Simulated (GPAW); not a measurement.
Wanted: an ASE script for a GPAW 26.7.0 run.

```yaml
Task: relaxation of cell and atoms
Functional: LDA
Potentials_or_basis: the program's PAW data sets (release 1.2.1) made for this functional
Cutoff: 800 eV
Basis: pw
k_mesh: 10 × 10 × 10
Occupations: fermi-dirac, width 0.05 eV
Spin: no spin polarisation
Target_pressure: 20 GPa
Maxiter: 150
Optimizer: BFGS
Fmax: 0.02 eV/Å
Max_steps: 60
Target_pressure: 20 GPa
Convergence: density=1e-05 forces=0.0001
```

The system is CuO.

```
Cu O
1.0
     0.00000    2.32725    2.32725
     2.32725    0.00000    2.32725
     2.32725    2.32725    0.00000
Cu O
1 1
Direct
  0.00000 0.00000 0.00000
  0.25000 0.25000 0.25000
```

Measurements of this composition are mostly on another form, of space group No. 15.

The input as run:

run.py

```python
from ase import Atoms
from ase.filters import FrechetCellFilter
from ase.io import write
from ase.optimize import BFGS
from ase.units import GPa
from gpaw import GPAW, PW

atoms = Atoms(['Cu', 'O'],
              cell=[[0.0, 2.32725273, 2.32725273],
                    [2.32725273, 0.0, 2.32725273],
                    [2.32725273, 2.32725273, 0.0]],
              scaled_positions=[[0.0, 0.0, 0.0],
                                [0.25, 0.25, 0.25]],
              pbc=True)

calc = GPAW(mode=PW(800),
            xc='LDA',
            kpts={'size': (10, 10, 10), 'gamma': True},
            occupations={'name': 'fermi-dirac', 'width': 0.05},
            nbands=19,
            convergence={'density': 1e-05, 'forces': 0.0001},
            maxiter=150,
            txt='gpaw.txt')
atoms.calc = calc
opt = BFGS(FrechetCellFilter(atoms, scalar_pressure=20 * GPa), trajectory='relax.traj', logfile='-')
done = opt.run(fmax=0.02, steps=60)
calc.write('gs.gpw')
write('result.traj', atoms)
print('Converged:', done)
print('Cell:', atoms.cell.cellpar().round(4))
print('Volume:', round(atoms.get_volume(), 4))
print(atoms.get_scaled_positions().round(5))
```

Potentials or basis: the program's PAW data sets (release 1.2.1) made for this functional, pw.

Run with:

```sh
$ OMP_NUM_THREADS=1 python run.py
```

Results of the run:

```yaml
Relaxed_volume: 9.78 Å³/atom
Relaxed_cell: a = 3.024 Å, b = 3.024 Å, c = 3.024 Å, α = 60.00°, β = 60.00°, γ = 60.00°
Space_group_after_relaxing_to_0.05_Å: F-43m (No. 216)
Energy_change_on_relaxing_the_enthalpy_is_what_falls: -76.5 meV/atom
Ionic_steps: 5
Pressure_after_relaxing: 19.7 GPa
Band_gap_on_the_k_mesh: none (metal or under the smearing width)
```

Caveat: with this Cu data set, volumes or pressures lay over 1.5 % or 2 GPa off other programs in two to four cells of ten; the real-space grid changes only in steps as the cell moves; the volume moved by over 15 % at a fixed basis, so the end points are rough; an odd number of electrons without spin polarisation forces a metal; a magnetic or distorted state may lie lower; the run has no spin polarisation; semilocal functionals often make such compounds metallic where correlation or magnetic order opens a gap, which also shifts bond lengths.

Wall time 82 s on 1 thread of Arm Neoverse V2 (shared host), peak memory 0.24 GiB.
